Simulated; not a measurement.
A trial cell of Ti₃C, before relaxation:

```
CELL_PARAMETERS angstrom
3.00000 0.00000 0.00000
-1.50000 2.59808 0.00000
0.00000 0.00000 6.80000
ATOMIC_POSITIONS crystal
Ti 0.33333 0.66667 0.17500
Ti 0.66667 0.33333 0.82500
Ti 0.00000 0.00000 0.50000
C 0.00000 0.00000 0.00000
```

Method: DFT PBE, scalar-relativistic, plane waves, PAW. Cutoff 420 eV, Gaussian smearing, Γ-centred meshes. Cell and atoms relax first on a coarse mesh, the cell is then made exact in the group found at 0.06 to 0.08 Å, and last on a converged mesh; the steps can't lower the symmetry of their start. No spin polarisation.

A guess keeps its type if space group and coordination stay and the shape of the cell changes little (axis ratios within about 15 %, angles within 6°); the volume may change.

Task: Will the relaxed cell still be of the starting type?

Result: It keeps its type. The symmetry stays P-3m1 (No. 164). The volume per atom grows by 8.7 %, from 13.3 to 14.4 Å³. The shortest distance goes from 2.10 Å (Ti–C) to 2.11 Å (Ti–C). The ratio c/a of the conventional cell changes by a factor of 1.04. Counting neighbours within 15 % of an atom's shortest distance, the start has C 6, Ti 3/12 and the end C 6, Ti 3/12.

The zero of energy is the elements' standard structures at the same level; no fitted shifts are applied.

Task: At what energy does it end?

Result: −0.44 eV/atom. A negative formation energy is needed for stability but isn't enough: competing phases decide.

The last run used a 12×12×6 mesh (in the run's order of axes) for its 4-atom cell and Gaussian smearing of 0.10 eV. The reference form of C is held partly by dispersion forces, which this level lacks. A later test with randomly moved atoms came back to the same energy, though modes that don't fit the test's cell weren't probed.

In counts of neighbours, a slash parts the counts of unlike sites.

Wall time of the runs with 4 atoms in the input, where recorded: PBE single point, 6.9 s; PBE cell relaxation (2 runs), 8 to 26 s each. They ran on one thread of Intel Xeon at 2.7 GHz. Launch command: `dft run input.yaml --threads 1 --pin off --max-ram 2560MiB --backend cpu --events-out ev --progress --plain --runs-dir out`. The times give a sense of scale, and aren't a controlled comparison. The hosts were shared, so the times are rough. The program was a development build.
